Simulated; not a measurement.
The elements of this relaxed trial crystal are hidden behind letters.

```
lattice vectors (Å)
   6.8904    0.0000    0.0000
  -3.4452    5.9673    0.0000
   0.0000    0.0000    6.5393
fractional positions
X 0.0000 0.0000 0.0030
Z 0.6667 0.3333 0.0051
Z 0.3333 0.6667 0.0051
Z 0.0000 0.3251 0.5066
Z 0.6749 0.6749 0.5066
Z 0.3251 0.0000 0.5066
Q 0.6667 0.3333 0.3843
Q 0.3333 0.6667 0.3843
Q 0.0000 0.0000 0.3503
Q 0.0000 0.3101 0.8861
Q 0.6899 0.6899 0.8861
Q 0.3101 0.0000 0.8861
```

Theory: DFT PBE, scalar-relativistic, plane waves, PAW. The final run on the 12-atom cell used 420 eV, a Γ-centred 6×6×4 mesh, 0.02 eV smearing and no spin polarisation.

```
Space group                               : P31m (No. 157)
Conventional cell                         : a = 6.890 Å, c = 6.539 Å
Volume per atom                           : 22.41 Å³
Density                                   : 5.00 g/cm³
Formation energy                          : −0.714 eV/atom
Gap on the 6×6×4 mesh of the 12-atom cell : 1.55 eV
```

Energies are uncorrected and count from the elements' standard states at the same level.

Q: X is an s-block element of period 2, Z is a d-block element of period 4 and Q is a p-block element of period 4. Which elements are they?

A: X = Be, Z = Zn, Q = Se, so the formula is BeZn5Se6. Density times volume gives a mean mass of 5.00 × 22.41/1.6605 = 67.5 u per atom, and this set has 67.5 u. Be is surrounded by 4 Se at 2.27 Å; Zn on a site of symmetry 3 has 4 Se at 2.48–2.50 Å; around Se on a site of symmetry 3 lie 4 Zn at 2.46–2.48 Å; 3 more sites not described. Other sets within the hints have nearly the same mass, so mass alone doesn't settle it; this one was computed.

Kohn–Sham gaps at this level usually fall short of measured ones. Symmetry constrained the relaxation, so the result can be a saddle point.

Wall time of the runs with 12 atoms in the input, where recorded: PBE single point, 40 s; PBE cell relaxation (2 runs), 4.6 to 5.5 min each. They ran on one thread of Intel Xeon at 2.5 GHz (Skylake/Cascade Lake). Launch command: `dft run input.yaml --threads 1 --pin off --max-ram 2560MiB --backend cpu --events-out ev --progress --plain --runs-dir out`. This isn't a like-for-like benchmark. The hosts were shared, and the program was a development build.
